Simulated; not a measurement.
The calculation used DFT PBE, scalar-relativistic, plane waves, PAW. All cells share a 420 eV cutoff and Γ-centred k meshes spaced at most about 0.3 Å⁻¹ (about 0.25 or finer for metals, 2π included). No spin polarisation.

These are static total energies at zero pressure.

Two relaxed structures of Al₃B₂N:

1.

```yaml
crystal:
  lattice:
    - [3.47750, -3.60893, 0.00000]
    - [3.47750, 3.60893, 0.00000]
    - [0.00000, 0.00000, 2.99521]
  atoms:
    - { symbol: Al, position: [0.00000, 0.00000, 0.00000] }
    - { symbol: Al, position: [0.50000, 0.00000, 0.50000] }
    - { symbol: Al, position: [0.00000, 0.50000, 0.50000] }
    - { symbol: B, position: [0.31196, 0.68804, 0.00000] }
    - { symbol: B, position: [0.68804, 0.31196, 0.00000] }
    - { symbol: N, position: [0.50000, 0.50000, 0.00000] }
```

2.

```yaml
crystal:
  lattice:
    - [4.73519, 0.00000, 0.00000]
    - [-2.36760, 4.10080, 0.00000]
    - [0.00000, 0.00000, 6.71615]
  atoms:
    - { symbol: Al, position: [0.33333, 0.66667, 0.00000] }
    - { symbol: Al, position: [0.66667, 0.33333, 0.00000] }
    - { symbol: Al, position: [0.00000, 0.00000, 0.00000] }
    - { symbol: B, position: [0.00000, 0.00000, 0.30385] }
    - { symbol: B, position: [0.00000, 0.00000, 0.69615] }
    - { symbol: N, position: [0.00000, 0.00000, 0.50000] }
```

Question: Which is lower in energy, and by how much?

Answer: Cell 1 is lower, by 275 meV/atom. Cell 1 has space group Cmmm (No. 65), 12.5 Å³/atom and no gap on its mesh; cell 2 has space group P6/mmm (No. 191), 21.7 Å³/atom and no gap. Counting B or N atoms around Al (for each partner element, those within 1.25 times its shortest distance or 1.15 times the sum of covalent radii, where it is the nearest in units of that sum or under 1.3; the shortest distance is added where it is long for a bond; a slash parts the counts of unlike sites), cell 1 has Al 2/4 and cell 2 has Al 2/6 from 3.4 Å. The denser one is the lower, and pressure would at first widen the difference. Even the lower one lies +0.25 eV/atom against the reference forms of the elements (uncorrected), so neither is stable at this level. Both come from invented guesses. The lowest form computed isn't among them: it has space group R-3m (No. 166), 10.7 Å³/atom and lies 64 meV/atom below the best shown.

Cells relaxed within their symmetry can be saddle points. Some structure types and database cells were kept out of the candidates from the start, so a known form may be missing.
